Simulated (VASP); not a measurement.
# GW on GaAs, part 3 of 5

Aim: the quasiparticle gap of GaAs, and what it costs to get it. The cell is of the zinc-blende type, one of the forms listed for this formula. The start is a cell from a database of measured crystal structures.

VASP 6.6.1, plane waves and PAW; the level of theory is named at each step.

So far, quasiparticle gap on the mesh (eV): step 3 (G0W0, functional r2SCAN, start r2SCAN) 1.63. Also gap on the k-mesh (eV): step 2 (empty bands, functional r2SCAN) 0.987; step 4 (orbitals for another starting point, PBE) 0.506; step 5 (another starting point, functional HSE with 0.08 exact exchange) 0.777.

### 6. Empty bands, functional HSE with 0.08 exact exchange

Level of this step: HSE with 0.08 exact exchange; plane waves and PAW (As_GW, Ga_d_GW) (VASP).

ALGO = Exact makes the empty bands from the converged ground state in one step. LOPTICS writes the k-derivatives of the orbitals (WAVEDER), which give the long-wavelength limit of the screening.

INCAR

```
SYSTEM = GaAs
PREC = Accurate
ENCUT = 430
ISMEAR = 0
SIGMA = 0.01
LREAL = .FALSE.
LHFCALC = .TRUE.
AEXX = 0.08
GGA = PE
LASPH = .TRUE.
NBANDS = 136
PRECFOCK = Fast
HFSCREEN = 0.2
ALGO = Exact
NELM = 1
LWAVE = .TRUE.
LCHARG = .FALSE.
LOPTICS = .TRUE.
NEDOS = 1000
CSHIFT = 0.1
```

POSCAR

```
GaAs
1.0
    0.0000000000      2.8268500000      2.8268500000
    2.8268500000      0.0000000000      2.8268500000
    2.8268500000      2.8268500000      0.0000000000
As Ga
1 1
Direct
    0.7500000000      0.7500000000      0.7500000000
    0.0000000000      0.0000000000      0.0000000000
```

KPOINTS

```
Automatic mesh
0
Gamma
6 6 6
0 0 0
```

PAW data sets: As_GW and Ga_d_GW (PBE family, release 64).

The WAVECAR or CHGCAR of an earlier step is read.

Command:

```bash
$ mpirun -np 8 vasp_std
```

Output:

```text
[banner, memory and clock lines left out]
running    8 mpi-ranks, on    1 nodes
[...]
[... a notice as in an earlier step ...]

 LDA part: xc-table for (Slater+PW92), standard interpolation
 found WAVECAR, reading the header
  number of bands has changed, file:    15 present:   136
  trying to continue reading WAVECAR, but it might fail
 POSCAR, INCAR and KPOINTS ok, starting setup
[...]
reading WAVECAR
 random initialization beyond band           15
 the WAVECAR file was read successfully
 initial charge from wavefunction
 entering main loop
       N       E                     dE             d eps       ncg     rms          rms(c)
DIA:   1    -0.871641571638E+01   -0.87164E+01    0.00000E+00     0   0.000E+00
   1 F= -.87164157E+01 E0= -.87164157E+01  d E =-.133487E-13
 writing wavefunctions
 optical routines
 imaginary and real dielectric function
 recalculating local potential from charge density
 direction            1
 direction            2
 direction            3
```

Run time: 40 min. Hardware: 8 MPI ranks of AMD EPYC 7R43, shared host; peak memory 2 GiB.

OUTCAR, selected parts (step 6):

```text
  FREE ENERGIE OF THE ION-ELECTRON SYSTEM (eV)
  ---------------------------------------------------
  free  energy   TOTEN  =        -8.7164157164 eV

  energy  without entropy=       -8.7164157164  energy(sigma->0) =       -8.71641572

[... 3 parts as in an earlier step ...]

[... 1 further part left out ...]
[key lines of the parts left out:]
E-fermi :   3.7704
```

### 7. G0W0, functional HSE with 0.08 exact exchange, start HSE with 0.08 exact exchange

This step: G0W0 on HSE with 0.08 exact exchange; plane waves and PAW (As_GW, Ga_d_GW) (VASP 6.6.1).

One pass of GW corrects the levels to first order, with G and W from the starting orbitals.

INCAR

```
SYSTEM = GaAs
PREC = Accurate
ENCUT = 430
ISMEAR = 0
SIGMA = 0.01
LREAL = .FALSE.
LHFCALC = .TRUE.
AEXX = 0.08
GGA = PE
LASPH = .TRUE.
NBANDS = 136
PRECFOCK = Fast
HFSCREEN = 0.2
ALGO = EVGW0
NELMGW = 1
ENCUTGW = 120
NOMEGA = 64
NBANDSGW = 24
LWAVE = .FALSE.
LCHARG = .FALSE.
```

POSCAR is that of step 6.

KPOINTS is that of step 6.

The WAVECAR or CHGCAR of an earlier step is read.

Command:

```bash
$ mpirun -np 8 vasp_std
```

Output:

```text
[banner, memory and clock lines left out]
running    8 mpi-ranks, on    1 nodes
[...]
[... a notice as in an earlier step ...]

 [... a notice as in an earlier step ...]

 LDA part: xc-table for (Slater+PW92), standard interpolation
 found WAVECAR, reading the header
 POSCAR, INCAR and KPOINTS ok, starting setup
[...]
reading WAVECAR
 the WAVECAR file was read successfully
 initial charge from wavefunction
 available memory per node:     94.01 GB, setting MAXMEM to     96267

 The Fermi energy was updated, please check that it is located mid-gap
 values below the HOMO (VB) or above the LUMO (CB) will cause erroneous energies
 E-fermi :   4.1113

 calculate exact exchange contribution
 the WAVEDER file was read successfully
energies w=
    0.000    0.000    0.335    0.000    0.670    0.000    1.003    0.000
    1.334    0.000    1.661    0.000    1.986    0.000    2.307    0.000
    2.623    0.000    2.936    0.000    3.244    0.000    3.547    0.000
[...]
total number of BLAS operations       2016.28 Gflops
NQ=  12   -0.3333    0.3333    0.0000,
|.........|.........|.........|.........|.........|.........|.........|.........
 performed      14851000 updates of chi_q(r,r)
 total number of BLAS operations       2222.64 Gflops
NQ=  13    0.5000    0.5000    0.0000,
|.........|.........|.........|.........|.........|.........|.........|.........
 performed      15645000 updates of chi_q(r,r)
 total number of BLAS operations       2323.50 Gflops
NQ=  14    0.5000    0.3333    0.1667,
|.........|.........|.........|.........|.........|.........|.........|.........
 performed      17444000 updates of chi_q(r,r)
 total number of BLAS operations       2566.77 Gflops
NQ=  15   -0.3333    0.3333    0.1667,
|.........|.........|.........|.........|.........|.........|.........|.........
 performed      19138000 updates of chi_q(r,r)
 total number of BLAS operations       2803.03 Gflops
NQ=  16   -0.3333    0.5000    0.1667,
|.........|.........|.........|.........|.........|.........|.........|.........
 performed      20539000 updates of chi_q(r,r)
 total number of BLAS operations       3010.36 Gflops
 resolving degeneracies of screened two electron integrals

 calculate QP shifts <psi_nk| G(iteration)W_0 |psi_nk>: iteration 1
 entering main loop
```

Run time: 6.1 min. Hardware: 8 MPI ranks; peak memory 2.7 GiB; 49 min of CPU time.

Parts of OUTCAR (step 7):

```text
 QP shifts <psi_nk| G(iteration)W_0 |psi_nk>: iteration 1
 for sc-GW calculations column KS-energies equals QP-energies in previous step
 and V_xc(KS)=  KS-energies - (<T + V_ion + V_H > + <T+V_H+V_ion>^1  + <V_x>^1)
 k-point   1 :       0.0000    0.0000    0.0000
  band No.  KS-energies  QP-energies   sigma(KS)   V_xc(KS)     V^pw_x(r,r')   Z            occupation Imag(sigma)
    ...
      6      -9.4049      -9.4263     -11.6986     -11.6646     -18.1031       0.6303       2.0000       0.8837
      7       3.7230       3.3717     -12.4240     -11.9677     -13.4114       0.7698       2.0000       0.0529
      8       3.7230       3.3717     -12.4240     -11.9677     -13.4114       0.7698       2.0000       0.0529
      9       3.7230       3.3717     -12.4240     -11.9677     -13.4114       0.7698       2.0000       0.0529
     10       4.4996       4.9035     -10.7808     -11.3001      -7.3684       0.7778       0.0000      -0.0373
     11       7.7042       7.7082      -9.8482      -9.8535      -5.6284       0.7638       0.0000      -0.0641
     12       7.7042       7.7082      -9.8482      -9.8535      -5.6284       0.7638       0.0000      -0.0641
     13       7.7042       7.7082      -9.8482      -9.8535      -5.6284       0.7638       0.0000      -0.0641
    ...

[... 2 parts as in an earlier step ...]

[... 1 further part left out ...]
[key lines of the parts left out:]
E-fermi :   4.1113
```

GW takes the gap from 0.777 to 1.532 eV. That is -95 meV against G0W0 on r2SCAN. Spin-orbit coupling is left out. The value holds for 136 bands, ENCUTGW = 120 eV and this mesh, and isn't shown to be converged in them.

### 8. Another starting point, functional HSE with 0.16 exact exchange

This step: HSE with 0.16 exact exchange; plane waves and PAW (As_GW, Ga_d_GW) (VASP 6.6.1).

To see how much the result owes to its start, the ground state is made again with HSE with 0.16 exact exchange. EDIFF is tight for accurate orbitals, and a narrow smearing avoids fractional occupations.

INCAR

```
SYSTEM = GaAs
PREC = Accurate
ENCUT = 430
EDIFF = 1E-08
NELM = 100
ISMEAR = 0
SIGMA = 0.01
LREAL = .FALSE.
ALGO = Normal
LHFCALC = .TRUE.
AEXX = 0.16
GGA = PE
LASPH = .TRUE.
NBANDS = 15
PRECFOCK = Fast
LORBIT = 11
LWAVE = .TRUE.
LCHARG = .FALSE.
KPAR = 8
HFSCREEN = 0.2
```

POSCAR is that of step 7.

KPOINTS is that of step 7.

Command:

```bash
$ mpirun -np 8 vasp_std
```

Output:

```text
[... set-up lines as in an earlier step ...]
 entering main loop
       N       E                     dE             d eps       ncg     rms          rms(c)
DAV:   1    -0.923613929734E+01   -0.92361E+01   -0.25260E-01   741   0.115E+01    0.449E-01
DAV:   2    -0.923075961976E+01    0.53797E-02   -0.32357E-02   773   0.416E+00    0.199E-01
DAV:   3    -0.923047343481E+01    0.28618E-03   -0.16381E-03   662   0.823E-01    0.101E-01
DAV:   4    -0.923037526072E+01    0.98174E-04   -0.13744E-04   689   0.116E-01    0.568E-02
[...]
DAV:  10    -0.923034062582E+01    0.11223E-06   -0.43821E-08   782   0.190E-03    0.265E-03
DAV:  11    -0.923034059790E+01    0.27926E-07   -0.11670E-08   444   0.117E-03    0.162E-03
DAV:  12    -0.923034059516E+01    0.27403E-08   -0.14395E-08   508   0.832E-04
   1 F= -.92303406E+01 E0= -.92303406E+01  d E =-.884909E-64
 writing wavefunctions
```

Elapsed: 4.4 min, on 8 MPI ranks; peak memory 1.8 GiB.

OUTCAR, selected parts (step 8):

```text
 POSITION                                       TOTAL-FORCE (eV/Angst)
 -----------------------------------------------------------------------------------
      4.24027      4.24027      4.24027         0.000000      0.000000      0.000000
      0.00000      0.00000      0.00000        -0.000000     -0.000000     -0.000000
 -----------------------------------------------------------------------------------
    total drift:                               -0.000037     -0.000034     -0.000034

  FREE ENERGIE OF THE ION-ELECTRON SYSTEM (eV)
  ---------------------------------------------------
  free  energy   TOTEN  =        -9.2303405952 eV

  energy  without entropy=       -9.2303405952  energy(sigma->0) =       -9.23034060

[... 2 parts as in an earlier step ...]

[... 1 further part left out ...]
[key lines of the parts left out:]
E-fermi :   3.7027
```

### 9. Empty bands, functional HSE with 0.16 exact exchange

ALGO = Exact makes the empty bands from the converged ground state in one step. LOPTICS writes the k-derivatives of the orbitals (WAVEDER), which give the long-wavelength limit of the screening.

INCAR

```
SYSTEM = GaAs
PREC = Accurate
ENCUT = 430
ISMEAR = 0
SIGMA = 0.01
LREAL = .FALSE.
LHFCALC = .TRUE.
AEXX = 0.16
GGA = PE
LASPH = .TRUE.
NBANDS = 136
PRECFOCK = Fast
HFSCREEN = 0.2
ALGO = Exact
NELM = 1
LWAVE = .TRUE.
LCHARG = .FALSE.
LOPTICS = .TRUE.
NEDOS = 1000
CSHIFT = 0.1
```

POSCAR is that of step 8.

KPOINTS is that of step 8.

The WAVECAR or CHGCAR of an earlier step is read.

Command:

```bash
$ mpirun -np 8 vasp_std
```

Output:

```text
[... set-up lines as in an earlier step ...]
 entering main loop
       N       E                     dE             d eps       ncg     rms          rms(c)
DIA:   1    -0.923034061306E+01   -0.92303E+01    0.00000E+00     0   0.000E+00
   1 F= -.92303406E+01 E0= -.92303406E+01  d E =-.113548E-27
 writing wavefunctions
 optical routines
 imaginary and real dielectric function
 recalculating local potential from charge density
 direction            1
 direction            2
 direction            3
```

Run time: 37 min. Hardware: 8 MPI ranks; peak memory 2.2 GiB.

From OUTCAR (step 9):

```text
 POSITION                                       TOTAL-FORCE (eV/Angst)
 -----------------------------------------------------------------------------------
      4.24027      4.24027      4.24027         0.000000      0.000000      0.000000
      0.00000      0.00000      0.00000        -0.000000     -0.000000     -0.000000
 -----------------------------------------------------------------------------------
    total drift:                               -0.000036     -0.000034     -0.000034

  FREE ENERGIE OF THE ION-ELECTRON SYSTEM (eV)
  ---------------------------------------------------
  free  energy   TOTEN  =        -9.2303406131 eV

  energy  without entropy=       -9.2303406131  energy(sigma->0) =       -9.23034061

[... 2 parts as in an earlier step ...]

[... 1 further part left out ...]
[key lines of the parts left out:]
E-fermi :   3.6593
```

### 10. G0W0, functional HSE with 0.16 exact exchange, start HSE with 0.16 exact exchange

This step: G0W0 on HSE with 0.16 exact exchange; plane waves and PAW (As_GW, Ga_d_GW) (VASP 6.6.1).

One pass of GW corrects the levels to first order, with G and W from the starting orbitals.

INCAR

```
SYSTEM = GaAs
PREC = Accurate
ENCUT = 430
ISMEAR = 0
SIGMA = 0.01
LREAL = .FALSE.
LHFCALC = .TRUE.
AEXX = 0.16
GGA = PE
LASPH = .TRUE.
NBANDS = 136
PRECFOCK = Fast
HFSCREEN = 0.2
ALGO = EVGW0
NELMGW = 1
ENCUTGW = 120
NOMEGA = 64
NBANDSGW = 24
LWAVE = .FALSE.
LCHARG = .FALSE.
```

POSCAR is that of step 9.

KPOINTS is that of step 9.

The run starts from files that an earlier step left in the folder.

Command:

```bash
$ mpirun -np 8 vasp_std
```

Output:

```text
[banner, memory and clock lines left out]
running    8 mpi-ranks, on    1 nodes
[...]
[... a notice as in an earlier step ...]

 [... a notice as in an earlier step ...]

 LDA part: xc-table for (Slater+PW92), standard interpolation
 found WAVECAR, reading the header
 POSCAR, INCAR and KPOINTS ok, starting setup
[...]
reading WAVECAR
 the WAVECAR file was read successfully
 initial charge from wavefunction
 available memory per node:     93.30 GB, setting MAXMEM to     95540

 The Fermi energy was updated, please check that it is located mid-gap
 values below the HOMO (VB) or above the LUMO (CB) will cause erroneous energies
 E-fermi :   4.1153

 calculate exact exchange contribution
 the WAVEDER file was read successfully
energies w=
    0.000    0.000    0.455    0.000    0.909    0.000    1.362    0.000
    1.811    0.000    2.256    0.000    2.697    0.000    3.133    0.000
    3.563    0.000    3.987    0.000    4.406    0.000    4.819    0.000
[...]
total number of BLAS operations       2016.28 Gflops
NQ=  12   -0.3333    0.3333    0.0000,
|.........|.........|.........|.........|.........|.........|.........|.........
 performed      14851000 updates of chi_q(r,r)
 total number of BLAS operations       2222.64 Gflops
NQ=  13    0.5000    0.5000    0.0000,
|.........|.........|.........|.........|.........|.........|.........|.........
 performed      15645000 updates of chi_q(r,r)
 total number of BLAS operations       2323.50 Gflops
NQ=  14    0.5000    0.3333    0.1667,
|.........|.........|.........|.........|.........|.........|.........|.........
 performed      17444000 updates of chi_q(r,r)
 total number of BLAS operations       2566.77 Gflops
NQ=  15   -0.3333    0.3333    0.1667,
|.........|.........|.........|.........|.........|.........|.........|.........
 performed      19138000 updates of chi_q(r,r)
 total number of BLAS operations       2803.03 Gflops
NQ=  16   -0.3333    0.5000    0.1667,
|.........|.........|.........|.........|.........|.........|.........|.........
 performed      20539000 updates of chi_q(r,r)
 total number of BLAS operations       3010.36 Gflops
 resolving degeneracies of screened two electron integrals

 calculate QP shifts <psi_nk| G(iteration)W_0 |psi_nk>: iteration 1
 entering main loop
```

Run time: 6.5 min. Hardware: 8 MPI ranks; peak memory 2.8 GiB.

Parts of OUTCAR (step 10):

```text
 QP shifts <psi_nk| G(iteration)W_0 |psi_nk>: iteration 1
 for sc-GW calculations column KS-energies equals QP-energies in previous step
 and V_xc(KS)=  KS-energies - (<T + V_ion + V_H > + <T+V_H+V_ion>^1  + <V_x>^1)
 k-point   1 :       0.0000    0.0000    0.0000
  band No.  KS-energies  QP-energies   sigma(KS)   V_xc(KS)     V^pw_x(r,r')   Z            occupation Imag(sigma)
    ...
      6      -9.9375      -9.6594     -11.7617     -12.1930     -18.0922       0.6449       2.0000       0.8841
      7       3.5852       3.3199     -12.4388     -12.0983     -13.4422       0.7791       2.0000       0.0388
      8       3.5852       3.3199     -12.4388     -12.0983     -13.4422       0.7791       2.0000       0.0388
      9       3.5852       3.3199     -12.4388     -12.0983     -13.4422       0.7791       2.0000       0.0388
     10       4.6454       4.9866     -10.6731     -11.1053      -7.2321       0.7896       0.0000      -0.0505
     11       7.8304       7.7878      -9.7569      -9.7018      -5.5889       0.7728       0.0000      -0.0716
     12       7.8304       7.7878      -9.7569      -9.7018      -5.5889       0.7728       0.0000      -0.0716
     13       7.8304       7.7878      -9.7569      -9.7018      -5.5889       0.7728       0.0000      -0.0716
    ...

[... 2 parts as in an earlier step ...]

[... 1 further part left out ...]
[key lines of the parts left out:]
E-fermi :   4.1153
```

GW takes the gap from 1.060 to 1.667 eV. That is +40 meV against G0W0 on r2SCAN. Spin-orbit coupling is left out. The value holds for 136 bands, ENCUTGW = 120 eV and this mesh, and isn't shown to be converged in them.

### 11. Another starting point, functional HSE with 0.25 exact exchange

This step: HSE with 0.25 exact exchange; plane waves and PAW (As_GW, Ga_d_GW) (VASP 6.6.1).

To see how much the result owes to its start, the ground state is made again with HSE with 0.25 exact exchange. A small SIGMA keeps every occupation at zero or full.

INCAR

```
SYSTEM = GaAs
PREC = Accurate
ENCUT = 430
EDIFF = 1E-08
NELM = 100
ISMEAR = 0
SIGMA = 0.01
LREAL = .FALSE.
ALGO = Normal
LHFCALC = .TRUE.
AEXX = 0.25
GGA = PE
LASPH = .TRUE.
NBANDS = 15
PRECFOCK = Fast
LORBIT = 11
LWAVE = .TRUE.
LCHARG = .FALSE.
KPAR = 8
HFSCREEN = 0.2
```

POSCAR is that of step 10.

KPOINTS is that of step 10.

Command:

```bash
$ mpirun -np 8 vasp_std
```

Output:

```text
[... set-up lines as in an earlier step ...]
 entering main loop
       N       E                     dE             d eps       ncg     rms          rms(c)
DAV:   1    -0.983834974560E+01   -0.98383E+01   -0.59003E-01   741   0.180E+01    0.664E-01
DAV:   2    -0.982927565690E+01    0.90741E-02   -0.64768E-02   775   0.562E+00    0.326E-01
DAV:   3    -0.982824792878E+01    0.10277E-02   -0.55757E-03   669   0.164E+00    0.165E-01
DAV:   4    -0.982795004708E+01    0.29788E-03   -0.41659E-04   674   0.232E-01    0.905E-02
[...]
DAV:  13    -0.982784753504E+01    0.17116E-07   -0.10053E-08   444   0.747E-04    0.859E-04
DAV:  14    -0.982784752110E+01    0.13943E-07   -0.30159E-09   345   0.495E-04    0.516E-04
DAV:  15    -0.982784752364E+01   -0.25420E-08   -0.18474E-09   324   0.379E-04
   1 F= -.98278475E+01 E0= -.98278475E+01  d E =-.894619E-90
 writing wavefunctions
```

It took 5.7 min on 8 MPI ranks; peak memory 1.9 GiB; 46 min of CPU time.

From OUTCAR (step 11):

```text
 POSITION                                       TOTAL-FORCE (eV/Angst)
 -----------------------------------------------------------------------------------
      4.24027      4.24027      4.24027        -0.000000     -0.000000     -0.000000
      0.00000      0.00000      0.00000         0.000000      0.000000      0.000000
 -----------------------------------------------------------------------------------
    total drift:                               -0.000027     -0.000007     -0.000014

  FREE ENERGIE OF THE ION-ELECTRON SYSTEM (eV)
  ---------------------------------------------------
  free  energy   TOTEN  =        -9.8278475236 eV

  energy  without entropy=       -9.8278475236  energy(sigma->0) =       -9.82784752

[... 2 parts as in an earlier step ...]

[... 1 further part left out ...]
[key lines of the parts left out:]
E-fermi :   3.5644
```

### 12. Empty bands, functional HSE with 0.25 exact exchange

The next step needs empty bands that the ground-state run didn't converge, so the Hamiltonian is diagonalised exactly for NBANDS bands, in a single step. LOPTICS writes the k-derivatives of the orbitals (WAVEDER), which give the long-wavelength limit of the screening.

INCAR

```
SYSTEM = GaAs
PREC = Accurate
ENCUT = 430
ISMEAR = 0
SIGMA = 0.01
LREAL = .FALSE.
LHFCALC = .TRUE.
AEXX = 0.25
GGA = PE
LASPH = .TRUE.
NBANDS = 136
PRECFOCK = Fast
HFSCREEN = 0.2
ALGO = Exact
NELM = 1
LWAVE = .TRUE.
LCHARG = .FALSE.
LOPTICS = .TRUE.
NEDOS = 1000
CSHIFT = 0.1
```

POSCAR is that of step 11.

KPOINTS is that of step 11.

The run starts from files that an earlier step left in the folder.

Command:

```bash
$ mpirun -np 8 vasp_std
```

Output:

```text
[... set-up lines as in an earlier step ...]
 entering main loop
       N       E                     dE             d eps       ncg     rms          rms(c)
DIA:   1    -0.982784750973E+01   -0.98278E+01    0.00000E+00     0   0.000E+00
   1 F= -.98278475E+01 E0= -.98278475E+01  d E =-.483141E-26
 writing wavefunctions
 optical routines
 imaginary and real dielectric function
 recalculating local potential from charge density
 direction            1
 direction            2
 direction            3
```

It took 40 min on 8 MPI ranks; peak memory 2.1 GiB.

OUTCAR, selected parts (step 12):

```text
 POSITION                                       TOTAL-FORCE (eV/Angst)
 -----------------------------------------------------------------------------------
      4.24027      4.24027      4.24027        -0.000000     -0.000000      0.000000
      0.00000      0.00000      0.00000         0.000000      0.000000     -0.000000
 -----------------------------------------------------------------------------------
    total drift:                               -0.000027     -0.000006     -0.000014

  FREE ENERGIE OF THE ION-ELECTRON SYSTEM (eV)
  ---------------------------------------------------
  free  energy   TOTEN  =        -9.8278475097 eV

  energy  without entropy=       -9.8278475097  energy(sigma->0) =       -9.82784751

[... 2 parts as in an earlier step ...]

[... 1 further part left out ...]
[key lines of the parts left out:]
E-fermi :   3.4953
```

[end of part 3 of 5]

[Lines on the potential files, build, host, timing and source positions are cut from VASP's logs without a mark.]

[Logs are printed without paths, hosts, clocks, repeated set-up lines and the standing remarks that a program may print on its own settings, such as how far it seeks lower states.]

[Hosts, paths, dates, database ids (printed as entryN), source tags and the programs' standing remarks are cut or masked in the printed files.]

[Pressures printed for these runs are not shown converged in the cutoff: they can be off by several GPa and have the wrong sign.]

[In band tables of VASP the shares of atoms and orbitals are scaled to a sum of 1 inside the atoms' spheres.]
